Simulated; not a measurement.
input.yaml

```yaml
crystal:
  lattice:
    - [2.6396906366, 0.0, 0.0]
    - [-1.3198453183, 2.2860391494, 0.0]
    - [0.0, 0.0, 9.9169912687]
  atoms:
    - { symbol: P, position: [1.0, 1.0, 0.0] }
    - { symbol: P, position: [1.0, 1.0, 0.5] }
    - { symbol: P, position: [0.3333333333, 0.6666666667, 0.25] }
    - { symbol: P, position: [0.6666666667, 0.3333333333, 0.75] }
hamiltonian:
  xc: rpbe
  pseudopotentials:
    kind: paw
    paw:
      P: "pseudopotentials/P.paw"
basis:
  ecutwfc: 420
  fft_grid_basis: typed
kpoints:
  mp_grid: { grid: [18, 18, 5], shift: [0, 0, 0] }
magnetization:
  spin_polarized: false
scf:
  occupations: { method: fermi_dirac, width: 0.1 }
```

and its output:

```
Engine: dft, x86_64-unknown-linux-gnu
Pseudopotentials: kind: paw
Pseudopotential: P, paw, valence charge 5, recommended cutoff 420 eV (normal) 
Functional definition: RPBE
  parameter kappa = 0.804
  parameter beta = 0.06672455060314922
  exchange = rpbe_x(kappa = kappa, mu = beta*pi^2/3)
  correlation = pbe_c(beta = beta)
Crystal: 4 atoms, lattice volume = 59.843 Å³
Basis set: ecut = 420 eV, 1179 PW (Γ)
Bands: 14, of which v1, the nominal top of the filled ones, is band 10 counted from 1 (9 counted from 0)
Symmetry: 24 space group operations
Space group: P63/mmc (ITA 194), of the structure as read, at distance tolerance 3.9e-5 Å
k-points: 111 of 1620
Non-local potential: P, projectors of the file, l = 0: 2, l = 1: 2, l = 2: 2
PAW form: soft (Blöchl's): semilocal exchange-correlation on the pseudo side does not see the compensation charge
PAW frozen core: P, regenerated for the run's functional, and the local potential with it (the file was generated under x = pbe(κ = 0.804, μ = 0.2195149727645171), c = pbe(β = 0.06672455060314922))
PAW one-centre angular grid: P, 110 points (default); XC on 64 Gauss nodes
Initial density: superposition of atomic densities (neutral atoms: chi_scale 0, normalization atom), corrected by the library's trained network
Initial wavefunctions: pseudopotential atomic-orbital guess
Functional: x = rpbe, c = pbe(β = 0.06672455060314922)
SCF iter   1: F=—  HF=-3032.230344 eV  |F-HF|=—  |Δ(HF+E_count)|=         —  Δρ=3.52e-3  dr2=5.73e-3  ethr=1.77e-3  ⟨swp⟩=7.1  Hψ=22948  notcnv=0  defer=7
automatic band count: the SCF goes on with 18 bands, as 14 were too few: the levels above may hold too much charge
SCF iter   2: F=—  HF=-3032.229506 eV  |F-HF|=—  |Δ(HF+E_count)|=   8.38e-4  Δρ=2.03e-3  dr2=2.07e-3  ethr=2.86e-5  ⟨swp⟩=1.8  Hψ=3276  notcnv=0  defer=4
SCF iter   3: F=—  HF=-3032.229228 eV  |F-HF|=—  |Δ(HF+E_count)|=   2.78e-4  Δρ=1.75e-4  dr2=1.81e-5  ethr=1.03e-5  ⟨swp⟩=2.7  Hψ=3086  notcnv=0  defer=4
SCF iter   4: F=—  HF=-3032.229219 eV  |F-HF|=—  |Δ(HF+E_count)|=   9.26e-6  Δρ=2.95e-5  dr2=2.65e-7  ethr=9.06e-8  ⟨swp⟩=2.3  Hψ=3043  notcnv=0  defer=4
iter 5 did not close the SCF: its close was put off for the readings that it lacked (scf_convergence_deferred on its scf_iter line)
SCF iter   5: F=-3032.229219 eV  HF=-3032.229219 eV  |F-HF|=8.34e-9  |Δ(HF+E_count)|=   1.48e-7  Δρ=6.30e-6  dr2=2.10e-8  ethr=1.32e-9  ⟨swp⟩=2.6  Hψ=3117  notcnv=0  defer=4
SCF iter   6: F=-3032.229219 eV  HF=-3032.229219 eV  |F-HF|=7.64e-11  |Δ(HF+E_count)|=   3.77e-9  Δρ=7.29e-7  dr2=2.45e-10  ethr=1.05e-10  ⟨swp⟩=1.0  Hψ=5471  notcnv=0
SCF 1 converged in 6 iterations: F = -3032.229219 eV  dr2 = 2.45e-10
SCF converged after 6 iterations
Free energy (F): -3032.229219 eV
Harris-Foulkes:  -3032.229219 eV  (|F-HF|=7.64e-11)
Internal energy: -3032.155337 eV  (E = F + TS)
E sigma→0 (E₀):  -3032.192278 eV
Entropy (-TS):   -0.073882 eV (-18.470 meV/atom)
Fermi energy:    10.753790 eV
--- Per-component energies (eV) ---
  E_band       = 87.723032
  E_kinetic    = 275.201493
  E_local      = -78.615331  (includes V_loc(G=0)·N_el)
  E_nonlocal   = 131.352229
  E_hartree    = 14.266312
  E_xc         = -243.916443
  E_vxc        = -240.691558  (∫ρ·V_xc dr)
  E_paw        = -2289.082862  (= ΣΔE_a)
  E_vpaw       = -28.056397  (= ΣTr[D̂ρ^β])
  E_aug_tail   = 0.000015  (compensation charges beyond the density's cutoff)
  E_ewald      = -841.238550
  E_core_change = -0.122200  (= ΣΔE_core)
  E_smearing   = -0.073882  (= −TS)
  E_closure    = 0.000000  (closes the sum)
  Σ components = -3032.229219   (vs F -3032.229219, Δ=0.00e0)
```

Timing: the run behind this (4 atoms in its input) took 3 s (wall time) on 2 threads of Intel Xeon Platinum 8259CL (Skylake/Cascade Lake). The host was shared, and the program was a development build.
